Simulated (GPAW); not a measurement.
The system is NiO.

```
CELL_PARAMETERS angstrom
2.50462 0.00000 0.00000
0.00000 2.50462 0.00000
0.00000 0.00000 2.50462
ATOMIC_POSITIONS crystal
Ni 0.00000 0.00000 0.00000
O 0.50000 0.50000 0.50000
```

Measurements of this composition are mostly on another form, of space group No. 225.

Base run:

- Program: GPAW 26.7.0
- Functional: r2SCAN
- Potentials or basis: GPAW PAW data sets (gpaw-data 1.2.1)
- Cutoff: 800 eV
- Basis: pw
- k mesh: 11 × 11 × 11
- Occupations: fermi-dirac, width 0.05 eV
- Spin: collinear spin, ferromagnetic start
- Starting moments: [1.0, 0.0] μB
- Hubbard terms: Ni d U = 8 eV

Its results: band gap on the k mesh none (metal or under the smearing width); pressure 29.2 GPa; net moment 2.00 μB per cell; site moments Ni +1.65; O +0.28 μB.

Q: The run is repeated on the same cell with these changes: hubbard terms from Ni d U = 8 eV to Ni d U = 2 eV. What comes out?

A: Band gap on the k mesh none (metal or under the smearing width); pressure 33.2 GPa; net moment 2.00 μB per cell; site moments Ni +1.56; O +0.35 μB.

Caveats: the stock nickel data set gives pressures a few GPa off other programs; the pressure on the cell as given is tens of GPa; the PAW data sets were made with another functional, which shifts forces and pressure a little; a cell with one magnetic atom can't hold antiferromagnetic order, which such compounds often take.

Not every run made on this cell is shown here.

Of two timed runs behind this (r2SCAN+U single point; inputs of 2 atoms), the shorter took 3.3 min of wall time and the longer 3.7 min, on one thread of Arm Neoverse V1. The hosts were shared with other jobs, which can slow a run.
